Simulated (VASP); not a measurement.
A run of VASP 6.6.1 is set up as follows.

File INCAR:

```
SYSTEM = CoH6
PREC     = Accurate       ! precision mode
ENCUT    = 520            ! plane-wave cutoff, eV
EDIFF    = 1E-7           ! SCF threshold, eV
ISMEAR   = 0              ! smearing method
SIGMA    = 0.1            ! smearing width, eV
LREAL    = .False.        ! projectors in reciprocal space
LASPH    = .True.         ! aspherical terms in the spheres
NELM     = 150            ! most SCF steps
ALGO     = Fast           ! electronic algorithm
ISIF     = 2              ! what is computed and relaxed
LWAVE    = .False.        ! write WAVECAR
LCHARG   = .False.        ! write CHGCAR
ISPIN    = 2              ! spin polarisation
MAGMOM   = 1.72 0 0 0 0 0 0 ! initial moments
LORBIT   = 11             ! projections on sites
LMAXMIX  = 4              ! l up to which the mixer works
GGA      = PE             ! functional
NBANDS   = 20             ! bands
```

The input KPOINTS:

```
Automatic mesh
0
Gamma
  6 6 6
  0 0 0
```

POSCAR

```
CoH6
1.0
   -2.1945207375      2.1945207375      2.1945207375
    2.1945207375     -2.1945207375      2.1945207375
    2.1945207375      2.1945207375     -2.1945207375
Co H
1 6
Direct
    0.0000000000      0.0000000000      0.0000000000
    0.0000000000      0.4024447437      0.4024447437
    0.0000000000      0.5975552563      0.5975552563
    0.4024447437      0.0000000000      0.4024447437
    0.5975552563      0.0000000000      0.5975552563
    0.4024447437      0.4024447437      0.0000000000
    0.5975552563      0.5975552563      0.0000000000
```

Potentials or basis: VASP PAW PBE potentials, release 64 (Co, H).

Command:

```bash
$ cat potpaw_PBE.64/Co/POTCAR potpaw_PBE.64/H/POTCAR > POTCAR
$ mpirun -np 1 vasp_std > vasp.out
```

(1) Predict the site moments.

(2) What does it give for the band gap on the k mesh?

(3) Estimate the net moment.

(4) What does it give for the pressure?

## Answers

(1) Co +1.22; H -0.00 μB.

(2) none (metal or under the smearing width).

(3) 1.12 μB per cell.

(4) -0.1 GPa.

The PBE single point behind this (7 atoms in its input) took 29 s on one MPI rank of AMD EPYC 9R14 (Zen 4). The host was shared with other jobs.
